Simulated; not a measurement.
**Gaps and volumes of ordered (B,Sc)N (wurtzite)**

Small ordered supercells, each relaxed with r2SCAN in a PAW code; x is the share of Sc. They stand for particular orderings, not for the random alloy. Simulated, non-magnetic, generated structures, which need not be known phases.

- ScB₃N₄ (P3m1, 8 atoms): it is trigonal, P3m1 (No. 156); a = 2.728 Å, c = 9.466 Å in the conventional setting, 7.62 Å³ an atom. B has 4 N at 1.58–1.65 Å; B has 4 N at 1.52–1.66 Å; B has 4 N at 1.57–1.66 Å; Sc has 4 N at 1.92–2.15 Å; N has 4 B at 1.58–1.66 Å; N has 1 B at 1.52 Å and 3 Sc at 1.92 Å; N has 4 B at 1.57–1.66 Å; N has 3 B at 1.65 Å and 1 Sc at 2.15 Å.
- ScB₃N₄ (Pm, 8 atoms, coordination lost): it is monoclinic, Pm (No. 6); a = 4.456 Å, b = 2.645 Å, c = 5.535 Å, β = 90.8° in the conventional setting, 8.15 Å³ an atom. B is surrounded by 3 N at 1.46–1.53 Å; B is surrounded by 3 N at 1.47 Å; B is surrounded by 4 N at 1.55–1.61 Å; Sc is surrounded by 7 N at 2.02–2.64 Å; N is surrounded by 3 B at 1.46–1.60 Å and 1 Sc at 2.29 Å; N is surrounded by 2 B at 1.47–1.55 Å and 2 Sc at 2.02 Å; N is surrounded by 3 B at 1.53–1.61 Å and 2 Sc at 2.64 Å; N is surrounded by 2 B at 1.47 Å and 2 Sc at 2.07–2.59 Å.
- ScB₃N₄ (Cm, 8 atoms, coordination lost): the symmetry is Cm (No. 8, monoclinic); conventional cell a = 9.590 Å, b = 2.661 Å, c = 5.015 Å, β = 100.9°, 7.86 Å³ an atom. B is surrounded by 3 N at 1.44–1.51 Å; B is surrounded by 4 N at 1.58–1.62 Å; N is surrounded by 3 B at 1.44–1.59 Å and 1 Sc at 2.20 Å; N is surrounded by 3 B at 1.58–1.61 Å and 2 Sc at 2.36 Å; B is surrounded by 4 N at 1.52–1.74 Å; Sc is surrounded by 6 N at 2.04–2.36 Å; N is surrounded by 2 B at 1.52–1.62 Å and 2 Sc at 2.04 Å; N is surrounded by 3 B at 1.51–1.74 Å and 1 Sc at 2.23 Å.
- Sc₃BN₄ (P3m1, 8 atoms, coordination lost): the symmetry is P3m1 (No. 156, trigonal); a = 3.388 Å, c = 10.091 Å in the conventional setting, 12.54 Å³ an atom. B has 4 N at 1.42–2.01 Å; Sc has 4 N at 2.07–2.09 Å; Sc has 5 N at 2.02–2.40 Å; Sc has 4 N at 2.08–2.12 Å; N has 1 B at 1.42 Å and 3 Sc at 2.02 Å; N has 4 Sc at 2.08–2.09 Å; N has 4 Sc at 2.07–2.11 Å; N has 3 B at 2.01 Å and 2 Sc at 2.12–2.40 Å.
- Sc₃BN₄ (Amm2, 8 atoms, coordination lost): space group Amm2 (No. 38), orthorhombic; conventional cell a = 4.515 Å, b = 6.230 Å, c = 6.318 Å, 11.11 Å³ an atom. B is surrounded by 2 N at 1.38 Å; Sc is surrounded by 6 N at 2.13–2.31 Å; Sc is surrounded by 6 N at 2.19–2.34 Å; N is surrounded by 1 B at 1.38 Å and 4 Sc at 2.19–2.34 Å; N is surrounded by 6 Sc at 2.22–2.26 Å; N is surrounded by 4 Sc at 2.13–2.31 Å.
- Sc₃BN₄ (Cm, 8 atoms, coordination lost): space group Cm (No. 8), monoclinic; conventional cell a = 11.075 Å, b = 3.664 Å, c = 6.372 Å, β = 122.5°, 13.63 Å³ an atom. B has 2 N at 1.35–1.37 Å; Sc has 5 N at 1.97–2.59 Å; N has 1 B at 1.37 Å and 3 Sc at 2.25–2.32 Å; N has 1 B at 1.35 Å and 3 Sc at 2.20–2.59 Å; Sc has 4 N at 2.00–2.20 Å; Sc has 4 N at 1.95–2.32 Å; N has 4 Sc at 2.04–2.10 Å; N has 3 Sc at 1.95–2.00 Å.

d is direct, i indirect.
```
                                     cell      x  volume (Å³/atom)             gap, PBE (eV)                                      gap, r2SCAN (eV)                     gap, HSE06 (eV)
                   ScB3N4 (P3m1, 8 atoms)  0.250              7.62            1.59 i (A → M)                                        1.83 i (A → M)                      2.67 i (A → M)
  ScB3N4 (Pm, 8 atoms, coordination lost)  0.250              8.15                         –  1.09 i ((-0.146, 0, -0.464) → (0.237, -1/2, -0.471))  1.98 i (B → (0.237, -1/2, -0.471))
  ScB3N4 (Cm, 8 atoms, coordination lost)  0.250              7.86           0.88 i (A → Y₂)                                       1.19 i (A → Y₂)                     2.15 i (A → Y₂)
Sc3BN4 (P3m1, 8 atoms, coordination lost)  0.750             12.54            1.83 i (H → Γ)                                        2.09 i (H → Γ)                      2.85 i (L → Γ)
Sc3BN4 (Amm2, 8 atoms, coordination lost)  0.750             11.11   0.51 i (Γ → B–Γ (0.50))                               0.81 i (Γ → B–Γ (0.67))                          1.56 d (Γ)
  Sc3BN4 (Cm, 8 atoms, coordination lost)  0.750             13.63  1.96 i (A → D₂–A (0.50))                    2.26 i (A → (0.365, -0.370, -1/2))  2.97 i (A → (0.365, -0.370, -1/2))
```

Task: Which of the orderings at x = 0.250 has the lowest r2SCAN energy?

Result: ScB₃N₄ (Pm, 8 atoms, coordination lost); above it ScB₃N₄ (Cm, 8 atoms, coordination lost) by 35, ScB₃N₄ (P3m1, 8 atoms) by 236 meV an atom.

Task: Which of the orderings at x = 0.750 has the lowest r2SCAN energy?

Result: Sc₃BN₄ (Amm2, 8 atoms, coordination lost); above it Sc₃BN₄ (Cm, 8 atoms, coordination lost) by 114, Sc₃BN₄ (P3m1, 8 atoms, coordination lost) by 286 meV an atom.

Where an edge lies off the special points, it is a point of the mesh or the k point where a search put PBE's edge or least direct gap, reused for the other functionals, whose own edges may lie a little apart.

Coordinates of k points refer to the reciprocal vectors of the primitive cell of the runs.

The meshes of the hybrids are coarse, so their gaps aren't converged to the digits shown.

Wall time of the runs with 8 atoms in the input: PBE band structure (6 runs), 3 to 13 s each; r2SCAN single point (6 runs), 5.4 to 24 s each; r2SCAN relaxation (6 runs), 17 s to 4.9 min each; HSE06 single point (6 runs), 35 s to 2.2 min each; PBE relaxation (6 runs), 12 s to 2.6 min each. They ran on 4 threads of various AMD EPYC, Arm Neoverse and Intel Xeon processors. Launch command: `dft run input.yaml --threads 4 --pin off --max-ram 6451MiB --backend cpu --events-out ev --progress --plain --runs-dir out`. The times give a sense of scale, and aren't a controlled comparison. The hosts were shared, and the program was a development build.
